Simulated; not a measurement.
Input and output of a single-point calculation on Al3Sb2P, ordered on the zincblende lattice (Imm2) with 6 atoms a cell (a plane-wave code, HSE06). The cell was relaxed beforehand with r2SCAN.

Input (YAML):
```yaml
crystal:
  lattice:
    - [-2.0993490834, 6.2986734253, 2.9648905775]
    - [2.0993490834, -6.2986734253, 2.9648905775]
    - [2.0993490834, 6.2986734253, -2.9648905775]
  atoms:
    - { symbol: P, position: [0.0028993196, 0.0028993196, 0.0] }
    - { symbol: Al, position: [0.216588823, 0.716588823, 0.5] }
    - { symbol: Sb, position: [0.3332560248, -0.0020630216, 0.3353190464] }
    - { symbol: Al, position: [0.6142393949, 0.7673189502, 0.8469204447] }
    - { symbol: Sb, position: [0.6626179321, -0.0020630216, 0.6646809536] }
    - { symbol: Al, position: [0.9203985055, 0.7673189502, 0.1530795553] }
kpoints:
  mp_grid: { grid: [4, 4, 4] }
  band_path:
    path:
      - [0.0, 0.0, 0.0]
      - [0.5, -0.5, 0.5]
      - [0.2777722551, -0.2777722551, 0.7222277449]
      - [-0.2777722551, 0.2777722551, 0.2777722551]
      - [0.3053935458, 0.3053935458, -0.3053935458]
      - [0.6946064542, -0.3053935458, 0.3053935458]
      - [0.0, 0.5, 0.0]
      - [0.25, 0.25, 0.25]
      - [0.5, 0.0, 0.0]
      - [-0.130208, 0.130208, -0.130208]
    npoints: 1
hamiltonian:
  xc: hse06
scf:
  occupations: { method: fixed }
  n_extra_bands: 5
output:
  forces: true
  stress: true
  eigenvalues: true
  write_density: true
  write_potential: true
  elf: true
  volumetric_format: npy
```

Run as `dft run input.yaml --threads 4 --pin off --max-ram 6451MiB --backend cpu --events-out ev --progress --plain --runs-dir out`.

Problem. What wall time did it need on 4 threads of Arm Neoverse V1, on a shared host, load about 0.3 per core, and what peak of host memory did it reach?

Solution. About 2.6 min, with a peak of 3.3 GiB.

Main lines of the log:
```
scf.n_extra_bands = 5 over 22 filled bands (N_el = 44.0): the run solves 27 bands
Pseudopotential: P, paw, valence charge 5, recommended cutoff 420 eV (normal)
Pseudopotential: Al, paw, valence charge 3, recommended cutoff 420 eV (normal)
Pseudopotential: Sb, paw, valence charge 15, recommended cutoff 420 eV (normal)
Functional definition: HSE06
Crystal: 6 atoms, lattice volume = 156.820 Å³
Basis set: ecut = 420 eV, 3027 PW (Γ), FFT grids on a1+a2, a2, a2+a3
Symmetry: 4 space group operations
Space group: Imm2 (ITA 44)
k-points: 18 of 64 (time reversal used)
Exchange kernel: α = 0.2500, screened, ω = 0.2079 Å⁻¹, Wigner–Seitz truncation, v(0) = 1044.0775 eV·Å³, q-mesh 4×4×4
preconditioner: auto → none  [insulator: Δε(μ)=1.470 eV  ℏωp=14.5 eV]
hybrid outer 1: dexx = +1.209e-2 eV, tail = 4.31e-5 eV
hybrid outer 2: dexx = +6.728e-7 eV, tail = 7.59e-9 eV, Δε = 9.25e-4 eV, ΔF = 1.53e-3 eV/Å
NSCF: frozen V_eff on 10 k-points
hybrid SCF converged: 2 outer / 13 inner (+4 warm-up)
Free energy (F): -15349.456091 eV
Fermi energy:    5.767627 eV
--- Forces (eV/Å), atoms counted from 1 ---
  atom   1  P       0.00000      0.00000      0.00209
  atom   2  Al      0.00000      0.00000      0.00951
  atom   3  Sb      0.00000    -0.00028      0.00745
  atom   4  Al      0.00000    -0.01094    -0.01329
  atom   5  Sb      0.00000      0.00028      0.00745
  atom   6  Al      0.00000      0.01094    -0.01329
--- Stress (GPa, compression-positive) ---
        0.114637       0.000000       0.000000
        0.000000      -0.303837       0.000000
        0.000000       0.000000      -0.381813
  P = ⅓ Tr σ = -0.1903 GPa (-1.903 kbar)
--- Band table (eV; the first three rows and the last of 18) ---
  k-point 0: bands = […, 1.7839, 2.9447, 4.3421, 5.4195, 5.4401, 5.7676, 7.5178, 8.6603, 8.7572, 9.7801, …]
  k-point 1: bands = […, 2.3315, 2.4456, 2.9565, 3.3580, 4.3170, 4.9836, 9.0676, 9.2345, 9.6684, 9.7186, …]
  k-point 2: bands = […, 2.3167, 2.6407, 2.9337, 3.3207, 3.6348, 4.0694, 7.3469, 7.8225, 9.3770, 9.5005, …]
  k-point 17: bands = […, 2.7285, 3.2921, 3.5165, 3.8840, 4.7925, 5.7557, 7.2439, 7.7245, 9.2426, 9.8806, …]
```

The rows of the band table are 0: (0, 0, 0) = Γ, 1: (0, 0, 1/4), 2: (0, 0, -1/2) = T, 17: (-1/2, -1/2, -1/2) = X.

bands.tsv, columns around the gap (it counts bands from 0):
```tsv
# k_distance	band_17	band_18	band_19	band_20	band_21	band_22	band_23	band_24	band_25
# fermi_ev = 5.767627
# [0, 0, 0] at k_distance = 0.000000
# [0.5, -0.5, 0.5] at k_distance = 0.498771
# [0.2777722551, -0.2777722551, 0.7222277449] at k_distance = 1.163881
# [-0.2777722551, 0.2777722551, 0.2777722551] at k_distance = 1.689626
# [0.3053935458, 0.3053935458, -0.3053935458] at k_distance = 2.743189
# [0.6946064542, -0.3053935458, 0.3053935458] at k_distance = 3.294455
# [0, 0.5, 0] at k_distance = 4.201318
# [0.25, 0.25, 0.25] at k_distance = 4.450703
# [0.5, 0, 0] at k_distance = 5.198933
# [-0.130208, 0.130208, -0.130208] at k_distance = 5.850497
# levels_relative_to = fermi_ev
0.000	-2.823	-1.426	-0.348	-0.328	0.000	1.750	2.893	2.990	4.012
0.499	-2.476	-2.251	-1.884	-0.975	-0.012	1.476	1.957	3.475	4.113
1.164	-2.896	-2.751	-2.350	-2.201	-1.337	1.834	2.140	2.623	2.680
1.690	-2.896	-2.751	-2.350	-2.201	-1.337	1.834	2.140	2.623	2.680
2.743	-2.202	-1.224	-1.133	-0.802	-0.500	1.698	2.373	2.747	3.118
3.294	-2.202	-1.224	-1.133	-0.802	-0.500	1.698	2.373	2.747	3.118
4.201	-3.540	-2.667	-2.263	-1.200	-1.144	2.118	3.909	3.949	4.226
4.451	-3.314	-2.642	-2.135	-1.611	-1.413	3.059	3.229	3.914	4.427
5.199	-2.159	-1.601	-1.108	-1.096	-0.720	1.941	2.836	3.283	4.202
5.850	-2.864	-1.351	-0.838	-0.495	0.001	1.791	2.952	3.329	4.061
```
In order the rows are Γ, X, F₀, Σ₀, Λ₀, G₀, R, W, S, Γ–X (0.26).

Planar averages along the third cell vector, from rho_z.tsv and v_z.tsv (valence density with its augmentation; electrostatic potential energy of an electron, of which only differences have a meaning):

| z (Å) | ρ (e/Å³) | v_es (eV) |
| --- | --- | --- |
| 0.00 | 0.165 | 2.82 |
| 0.24 | 0.166 | 2.96 |
| 0.48 | 0.169 | 3.27 |
| 0.73 | 0.174 | 3.62 |
| 0.97 | 0.182 | 3.91 |
| 1.21 | 0.196 | 4.11 |
| 1.45 | 0.226 | 4.18 |
| 1.70 | 0.282 | 4.10 |
| 1.94 | 0.360 | 3.95 |
| 2.18 | 0.435 | 3.78 |
| 2.42 | 0.469 | 3.67 |
| 2.67 | 0.443 | 3.62 |
| 2.91 | 0.373 | 3.58 |
| 3.15 | 0.297 | 3.49 |
| 3.39 | 0.244 | 3.38 |
| 3.64 | 0.226 | 3.34 |
| 3.88 | 0.244 | 3.38 |
| 4.12 | 0.297 | 3.49 |
| 4.36 | 0.373 | 3.58 |
| 4.61 | 0.443 | 3.62 |
| 4.85 | 0.469 | 3.67 |
| 5.09 | 0.435 | 3.78 |
| 5.33 | 0.360 | 3.95 |
| 5.57 | 0.282 | 4.10 |
| 5.82 | 0.226 | 4.18 |
| 6.06 | 0.196 | 4.11 |
| 6.30 | 0.182 | 3.91 |
| 6.54 | 0.174 | 3.62 |
| 6.79 | 0.169 | 3.27 |
| 7.03 | 0.166 | 2.96 |

With HSE06 the valence top lies at Γ–X (0.26 of the way from Γ) and the conduction bottom at X, 1.48 eV higher; the smallest vertical gap, at X, is 1.49 eV. Least and direct gap differ so little that the kind isn't settled. The mean stress, -0.2 GPa, is small, and the program warns that its thresholds are loose for a hybrid's stress.

No spin polarisation and no zero-point or thermal motion; the cell was built from a prototype and may be hypothetical.

No spin-orbit coupling is included; it can move band edges with weight on the heavy atoms by tenths of an eV.
